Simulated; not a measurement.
**Vacancy on the Pt site of ThPt2Si2 (ThCr2Si2-type structure)**

Level of theory: DFT, PBE, scalar-relativistic, no spin polarisation; plane waves to 420 eV with PAW datasets, 4×4×4 k-mesh, Gaussian smearing of 0.05 eV. The datasets are the program's generated set soft_2.

The start was a prototype's sites filled with these elements; the Crystallography Open Database holds the compound in this structure.

One Pt atom is removed from a 2×1×2 supercell (20 sites) at the volume of the relaxed crystal; the cell stays neutral and its atoms are relaxed. The perfect supercell:

```yaml
crystal:
  lattice:
    - [-4.26796, 4.26796, 9.96740]
    - [2.13398, -2.13398, 4.98370]
    - [4.26796, 4.26796, -9.96740]
  atoms:
    - { symbol: Th, position: [0.50000, 0.00000, 0.00000] }
    - { symbol: Pt, position: [0.37500, 0.25000, 0.25000] }
    - { symbol: Pt, position: [0.12500, 0.75000, 0.25000] }
    - { symbol: Si, position: [0.19025, 0.38049, 0.00000] }
    - { symbol: Si, position: [0.30975, 0.61951, 0.00000] }
    - { symbol: Th, position: [0.50000, 0.00000, 0.50000] }
    - { symbol: Pt, position: [0.37500, 0.25000, 0.75000] }
    - { symbol: Pt, position: [0.12500, 0.75000, 0.75000] }
    - { symbol: Si, position: [0.19025, 0.38049, 0.50000] }
    - { symbol: Si, position: [0.30975, 0.61951, 0.50000] }
    - { symbol: Th, position: [0.00000, 0.00000, 0.00000] }
    - { symbol: Pt, position: [0.87500, 0.25000, 0.25000] }
    - { symbol: Pt, position: [0.62500, 0.75000, 0.25000] }
    - { symbol: Si, position: [0.69025, 0.38049, 0.00000] }
    - { symbol: Si, position: [0.80975, 0.61951, 0.00000] }
    - { symbol: Th, position: [0.00000, 0.00000, 0.50000] }
    - { symbol: Pt, position: [0.87500, 0.25000, 0.75000] }
    - { symbol: Pt, position: [0.62500, 0.75000, 0.75000] }
    - { symbol: Si, position: [0.69025, 0.38049, 0.50000] }
    - { symbol: Si, position: [0.80975, 0.61951, 0.50000] }
```

**Question.** What does it cost to form the vacancy, with the atom put into elemental Pt in its standard state?

**Answer.** 1.56 eV. So small a cell and so coarse a mesh can leave errors of tenths of an eV, and no corrections are included. The vacancy's nearest images are 5.8 Å away.

The relaxed cell with the vacancy (pressure -2.9 GPa against 0.0 GPa without it; gap zero (metallic) against zero (metallic)):

```xyz
19
Lattice="-4.2680 4.2680 9.9674 2.1340 -2.1340 4.9837 4.2680 4.2680 -9.9674" Properties=species:S:1:pos:R:3 pbc="T T T"
Th   -0.0271    0.0318    9.9995
Pt   -0.0046    2.1294    2.4918
Pt    2.1688   -0.0253    2.5024
Si    0.0085   -0.0036    3.7918
Si   -0.0036    0.0085    6.1756
Th    2.1578    2.1578    4.9837
Pt    2.1212    4.2654   -2.5026
Pt    4.2644    2.1304   -2.4918
Si    2.1454    2.0597   -1.2349
Si    2.1274    2.1322    1.1760
Th   -2.1022    2.1069   14.9190
Pt   -0.0253    2.1688    7.4650
Si   -2.1410    2.2112    8.7477
Si   -2.0568    2.1269   11.1871
Th   -0.0324    4.2355    9.9674
Pt   -0.0025    6.3891    2.5026
Pt    2.1480    4.2820    2.4918
Si   -0.0017    4.2614    3.8077
Si   -0.0743    4.2794    6.2186
```

A hop into the vacancy was tried too, but its band gave no sound barrier (unconverged, held by symmetry or too near the vacancy's images), so it is left out.

Scalar-relativistic only: spin–orbit splittings of the heavy atoms' levels are missing. The k-mesh is coarse, so small energy differences aren't converged.

Timing: 3 timed runs behind this (inputs of 19 to 20 atoms) took 12 s to 16 min of wall time each, on 8 threads of AMD EPYC 7R43 (Zen 3). For example: PBE single point (20 atoms), 12 s; PBE relaxation (19 atoms), 96 s. Launch command: `dft run input.yaml --threads 8 --pin off --max-ram 12288MiB --backend cpu --events-out ev --progress --plain --runs-dir out`. This isn't a like-for-like benchmark. The hosts were shared, and the program was a development build.
